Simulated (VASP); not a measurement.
Set up this calculation in VASP 6.6.1, as the native input.

```
Task                   : work function
Functional             : PBE
Potentials or basis    : VASP PAW PBE potentials, release 64 (V_sv, N)
Cutoff                 : 520 eV
k mesh                 : 13 × 13 × 1
Occupations            : methfessel-paxton, width 0.1 eV
Spin                   : no spin polarisation
Dipole correction      : yes
Further INCAR settings : ALGO = Fast; EDIFF = 1e-06
```

The structure of VN lies in POSCAR:

```
VN                                      
1.0
    2.9124880100      0.0000000000      0.0000000000
    0.0000000000      2.9124880100      0.0000000000
    0.0000000000      0.0000000000     20.1783200000
  V               N             
     4     4
Direct
     0.0000000000000000    0.0000000000000000    0.3533221838436200
     0.5000000000000000    0.5000000000000000    0.4444405341588184
     0.0000000000000000    0.0000000000000000    0.5555594658411818
     0.5000000000000000    0.5000000000000000    0.6466778161563799
     0.5000000000000000    0.5000000000000000    0.3401081026308629
     0.0000000000000000    0.0000000000000000    0.4492262727035429
     0.5000000000000000    0.5000000000000000    0.5507737272964570
     0.0000000000000000    0.0000000000000000    0.6598918973691371
```

The cell was built by a generator and needn't be a form met in nature.

The input as run:

INCAR

```
  PREC = Accurate
  ENCUT = 520
  EDIFF = 1E-6
  ISMEAR = 1
  SIGMA = 0.1
  LREAL = False
  LASPH = True
  NELM = 150
  ALGO = Fast
  ISIF = 2
  LWAVE = False
  LCHARG = True
  LDIPOL = True
  IDIPOL = 3
  DIPOL = 0.5 0.5 0.500
  GGA = PE
  LVHAR = True
  LVACPOTAV = True
  KPAR = 2
```

KPOINTS

```
regular mesh
0
Gamma
  13 13 1
```

Potentials or basis: VASP PAW PBE potentials, release 64 (V_sv, N).

Command:

```bash
$ cat potpaw_PBE.64/V_sv/POTCAR potpaw_PBE.64/N/POTCAR > POTCAR
$ mpirun -np 2 vasp_std > vasp.out
```

It gave:

The largest force is 0.008 eV/Å and the band gap on the k mesh is none (metal or under the smearing width). The work function of the upper face is 3.85 eV and the work function of the lower face is 3.85 eV.

Caveat: the run has no spin polarisation.

Run time: 2.4 min on 2 MPI ranks on AMD EPYC 9R45 (Zen 5), with other jobs on the host, peak memory 0.34 GiB a rank.
